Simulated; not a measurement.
**Two states of TaGaCoPd**

```xyz
4
Lattice="-0.0510 2.9348 3.1022 2.9356 -0.0775 3.1286 2.9345 2.9602 -0.0765" Properties=species:S:1:pos:R:3 pbc="T T T"
Co    1.4663    1.4872    1.5705
Pd    4.3630    4.2964    4.7003
Ga    2.9545    5.7746    3.0066
Ta    2.8885    2.8827    2.9933
```

Single point with r2SCAN, with U_eff = 4.87 eV on Co d (all-electron-ortho-atomic projectors). Cutoff 500 eV, PAW datasets, 5×5×5 (shifted by 0.5, 0.5, 0.5 steps) k mesh, fermi-dirac filling (width 0.0137 eV).

State A: no moments (no spin polarisation). State B: Co1 up (collinear spin).

Problem. Compare the two self-consistent states.

Solution. State B is lower by 461.8 meV an atom at zero smearing.

| state | free energy (meV/atom) | largest moment in a small sphere (μB) | net moment (μB/cell) | gap on mesh (eV) | pressure (GPa) | largest force (eV/Å) |
| --- | --- | --- | --- | --- | --- | --- |
| A | 461.7 | 0.00 | 0.00 | metal | 6.0 | 1.26 |
| B | 0.0 | 1.89 | 1.97 | metal | 17.7 | 1.91 |

Origin: a cell with a point defect, so it need not be a known compound. Caveats: the k mesh is coarse if the cell is a metal; atoms or cell far from equilibrium.

Of two timed runs behind this (inputs of 4 atoms), the shorter needed 71 s of wall time and the longer 1.7 min, on one thread (processor not recorded). The program was a development build.
